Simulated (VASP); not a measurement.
# LuP: single point with r2SCAN

LuP:

```
Lu P
1.0
     0.00000    3.06875    3.06875
     2.90580    0.00000    3.06875
     2.90580    3.06875    0.00000
Lu P
1 1
Direct
  0.00000 0.00000 0.00000
  0.25000 0.25000 0.25000
```

The cell was built by a generator and needn't be a form met in nature.

The cell isn't the ideal one: uniaxial_x strain -5.3%.

| Item | Value |
| --- | --- |
| Program | VASP 6.6.1 |
| Task | single point |
| Functional | r2SCAN |
| Potentials or basis | VASP PAW PBE potentials, release 64 (Lu, P) |
| Cutoff | 520 eV |
| k mesh | 8 × 8 × 8 |
| Occupations | gaussian, width 0.01 eV |
| Spin | no spin polarisation |

```json
{"Pressure": "4.0 GPa", "Band gap on the k mesh": "1.74 eV, direct"}
```

Levels at points of the mesh, in eV from the valence-band top:
| k point | band 11 | band 12 | band 13 | band 14 | band 15 | band 16 | band 17 | band 18 | band 19 | band 20 |
| --- | --- | --- | --- | --- | --- | --- | --- | --- | --- | --- |
| (0.00, 0.00, 0.00) | -3.74 | -3.74 | -0.95 | -0.95 | -0.87 | 3.74 | 3.95 | 4.46 | 8.01 | 8.01 |
| (0.50, 0.00, 0.00) | -3.75 | -3.74 | -2.33 | -0.72 | -0.48 | 4.10 | 4.67 | 4.68 | 5.93 | 6.22 |
| (0.50, 0.50, 0.00) | -3.75 | -3.73 | -2.66 | -0.09 | 0.00 | 1.74 | 3.74 | 5.53 | 5.57 | 5.86 |
| (0.00, 0.50, 0.50) | -3.75 | -3.73 | -2.51 | -0.26 | -0.26 | 1.91 | 3.76 | 5.64 | 5.64 | 5.82 |

It took 83 s on 1 thread of Intel(R) Xeon(R) 6975P-C (Granite Rapids), on a shared host, peak memory 0.24 GiB.

Caveat: the PAW data sets were made with another functional, which shifts forces and pressure a little; spin-orbit coupling is left out, which moves the levels of the heavy elements. A k mesh can miss the band edges.
